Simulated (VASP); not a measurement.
# H₂Te: screened Coulomb integrals of an active space by constrained RPA

H₂Te, molecule in box, 3 atoms in the cell. R2SCAN, constrained RPA for the effective Coulomb interaction; PAW potentials Te_GW, H_GW (PBE set).

Target states: HOMO and LUMO; Empty bands asked for: 120; Cutoff of the response function (eV): 90.

## Input

INCAR.step1:
```
SYSTEM = TeH2
ALGO = Normal
EDIFF = 1E-7
ENCUT = 420
ISMEAR = -1
LASPH = .TRUE.
LCHARG = .FALSE.
LMIXTAU = .TRUE.
LWAVE = .TRUE.
METAGGA = R2SCAN
NELM = 150
PREC = Accurate
SIGMA = 0.02
```

INCAR.step2, as INCAR.step1 but for:
```
- ALGO = Normal
- NELM = 150
+ ALGO = Exact
+ LOPTICS = .TRUE.
+ NBANDS = 124
+ NELM = 1
```

INCAR.step3:
```
SYSTEM = TeH2
ALGO = CRPA
ENCUT = 420
ENCUTGW = 90
ISMEAR = -1
LASPH = .TRUE.
LCHARG = .FALSE.
LMIXTAU = .TRUE.
LOCALIZED_BASIS = BLOCH
LWAVE = .FALSE.
METAGGA = R2SCAN
NBANDS = 124
NCRPA_BANDS = 4 5
NTARGET_STATES = 4 5
PREC = Accurate
PRECFOCK = Fast
SIGMA = 0.02
```

KPOINTS:
```
k-points
0
Gamma
  1 1 1
```

POSCAR:
```
TeH2
1.0
    6.4200000000      0.0000000000      0.0000000000
    0.0000000000      6.9200000000      0.0000000000
    0.0000000000      0.0000000000      5.8000000000
Te H
1 2
Direct
    0.6106386300      0.4041112700      0.5681206900
    0.5596573200      0.6386777500      0.5693448300
    0.3893613700      0.3613222500      0.4306551700
```

Commands (each step's output is kept before the next begins):
```
cat potpaw_PBE.64/Te_GW/POTCAR potpaw_PBE.64/H_GW/POTCAR > POTCAR
cp INCAR.step1 INCAR
mpirun -np 4 vasp_std > vasp.out
cp INCAR.step2 INCAR
mpirun -np 4 vasp_std > vasp.out
cp INCAR.step3 INCAR
mpirun -np 4 vasp_std > vasp.out
```

## Result

- Screened Coulomb integral, mean over all pairs of target states (eV): 6.45
- Bare Coulomb integral, mean over all pairs (eV): 8.74
- Screened exchange between different states, mean (eV): 0.21
- Bare exchange between different states, mean (eV): 0.29

Target levels:

| Band | Energy (eV) | Occupation |
|---|---|---|
| 4 | -4.02 | 1.00 |
| 5 | 0.11 | 0.00 |

Screened density-density integrals (eV):

| Band | 4 | 5 |
|---|---|---|
| 4 | 7.58 | 5.97 |
| 5 | 5.97 | 6.29 |

Screened exchange integrals (eV):

| Band | 4 | 5 |
|---|---|---|
| 4 | 7.58 | 0.21 |
| 5 | 0.21 | 6.29 |

Bare density-density integrals (eV):

| Band | 4 | 5 |
|---|---|---|
| 4 | 10.59 | 8.01 |
| 5 | 8.01 | 8.36 |

Limits: the molecule sits in a small periodic box, whose images bear on all the integrals, and no larger one was tried.

VASP 6.6.1 took 311 s on 4 cores (Intel Xeon 6975P-C (Granite Rapids)), a shared host.
